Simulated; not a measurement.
A crystal relaxed with r2SCAN in a PAW code has space group Amm2 (No. 38) and a = 3.856 Å, b = 7.747 Å, c = 11.016 Å.

```csv
atom,site,x,y,z
B,2a,0.0000,0.5000,0.4976
Al,4e,0.5000,0.7485,0.2505
Al,2a,0.0000,0.5000,0.9982
Xx,2b,0.5000,0.5000,0.6084
Xx,4d,0.0000,0.2277,0.8855
Xx,2b,0.5000,0.5000,0.1239
```

r2SCAN gives a direct gap of 0.75 eV at Γ. The HSE06 gap is direct at Γ: 1.20 eV. Meshes: r2SCAN 6×4×4, HSE06 4×2×2.

**Question.** Which element is Xx?
A. As
B. Sb
C. P
D. N

**Answer.** A. Xx is As: Al3BAs4 as one 8-atom ordering (Amm2) on the zincblende lattice. B is surrounded by 4 As at 2.15–2.28 Å; Al is surrounded by 4 As at 2.38–2.50 Å; Al is surrounded by 4 As at 2.37–2.45 Å; As is surrounded by 2 B at 2.28 Å and 2 Al at 2.50 Å; As is surrounded by 1 B at 2.15 Å and 3 Al at 2.44–2.45 Å; As is surrounded by 4 Al at 2.37–2.38 Å.

These are computed values for a spin-unpolarised cell that may be hypothetical; none is a measurement.

Spin-orbit coupling is left out.

The meshes of the hybrids are coarse, so their gaps aren't converged to the digits shown.

Cost: 6 timed runs behind this (inputs of 8 atoms) took 11 to 61 s of wall time each (median 35 s), on 4 threads of Arm Neoverse V2. Of these: r2SCAN single point, 11 s; HSE06 single point, 58 s. The times give a sense of scale, and aren't a controlled comparison. The hosts were shared, so the times are rough. The program was a development build.
